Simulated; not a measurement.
**Equation of state of titanium, simple cubic**

Computed with DFT, RPBE, plane waves (420 eV) with PAW, scalar-relativistic. The PAW files were generated under PBE, with cores re-solved for the functional.

The cell is scaled uniformly from the relaxed one, with fractional coordinates and shape fixed. Energies are extrapolated to zero smearing, pressures are those at the given smearing. Magnetic state: spin not included.

```csv
V (Å³/atom),E − E₀ (meV/atom),P (GPa)
16.896,70.2,11.37
17.664,27.7,6.81
18.432,5.5,3.01
19.200,0.1,-0.16
19.968,8.7,-2.79
20.736,28.8,-4.99
21.504,58.6,-6.82
```

(1) Fit a third-order Birch-Murnaghan equation.

Answers

(1) V₀ = 19.09 Å³/atom, B₀ = 74 GPa, B₀′ = 3.6.

Timing: 7 timed runs behind this (RPBE equation of state) took 0.61 to 0.82 s of wall time each (median 0.64 s), on 2 threads (processor not recorded). The program was a development build.
